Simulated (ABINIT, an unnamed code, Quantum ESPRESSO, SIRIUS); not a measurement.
# One calculation of NbW, 4 ways

```
Nb W
1.0
     0.00000    2.67328    2.67328
     2.67328    0.00000    2.67328
     2.67328    2.67328    0.00000
Nb W
1 1
Direct
  0.00000 0.00000 0.00000
  0.50000 0.50000 0.50000
```

Alike in all runs: task single point; functional PBE; k mesh 9 × 9 × 9; occupations fermi-dirac, width 0.05 eV; no spin polarisation; no spin-orbit coupling. Pressure is positive in compression and, in plane waves, holds the error of the finite cutoff, which the unnamed code's Pulay term estimates and takes out.

```csv
program and potentials,plane-wave cutoff (eV),notes,pressure (GPa)
"unnamed code, unnamed-code PAW (earlier soft set)",420,Pulay term of +0.04 GPa included,1.10
"SIRIUS, PseudoDojo 0.4.1 PBE standard (scalar relativistic)",1127,-,1.17
"Quantum ESPRESSO, SSSP 1.3 efficiency PBE",748,-,1.15
"ABINIT, JTH PAW PBE v2.0",435,-,0.51
```

The pressure spans 0.51 (ABINIT, JTH PAW PBE v2.0) to 1.17 GPa (SIRIUS, PseudoDojo 0.4.1 PBE standard (scalar relativistic)).

The functional is the same throughout but for its coding, so the spread measures potentials, basis and numerics; runs on potential files found faulty are left out.

Timing (inputs of 2 atoms): wall time on one thread, PBE single point in the unnamed code, 1 s. Time covers all that its run computed. The hosts were shared, so the times are rough. The unnamed code was a development build. The version of Quantum ESPRESSO was 7.5.
